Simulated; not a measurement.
Method: DFT PBE, scalar-relativistic, plane waves, PAW. Settings: cutoff 420 eV, Γ-centred meshes spaced at most about 0.3 Å⁻¹, and about 0.25 Å⁻¹ or finer for metals (2π included), Gaussian smearing. No spin polarisation.

All energies are static (0 K, no zero-point motion).

Question: Order these relaxed structures of MgZn2TeSe2 by energy, lowest first, with the energy over the lowest of them.
A.

```
Mg Zn Te Se
1.0
    -2.35900    2.35900    7.32292
     2.35900   -2.35900    7.32292
     2.35900    2.35900   -7.32292
Mg Zn Te Se
1 2 1 2
Direct
  0.50000 0.50000 0.00000
  0.18602 0.18602 0.00000
  0.81398 0.81398 0.00000
  0.00000 0.00000 0.00000
  0.75000 0.25000 0.50000
  0.25000 0.75000 0.50000
```

B.

```
Mg Zn Te Se
1.0
     3.91110    0.00000    0.00000
    -1.95555    3.38711    0.00000
     0.00000    0.00000    9.72570
Mg Zn Te Se
1 2 1 2
Direct
  0.00000 0.00000 0.50000
  0.66667 0.33333 0.18188
  0.33333 0.66667 0.81812
  0.00000 0.00000 0.00000
  0.66667 0.33333 0.66541
  0.33333 0.66667 0.33459
```

Answer: B (0 meV/atom), A (316 meV/atom). Forms: B P-3m1; A I4/mmm. Counting Se or Te atoms around Mg and Zn (for each partner element, those within 1.25 times its shortest distance or 1.15 times the sum of covalent radii, where it is the nearest in units of that sum or under 1.3; the shortest distance is added where it is long for a bond): B has Mg 6, Zn 6; A has Mg 4 from 3.3 Å, Zn 5. Both come from invented guesses.

Spin–orbit coupling, which can matter for Te, is left out. Cells relaxed within their symmetry can be saddle points. Some types were kept out of the candidates beforehand, so the set may lack a known form.
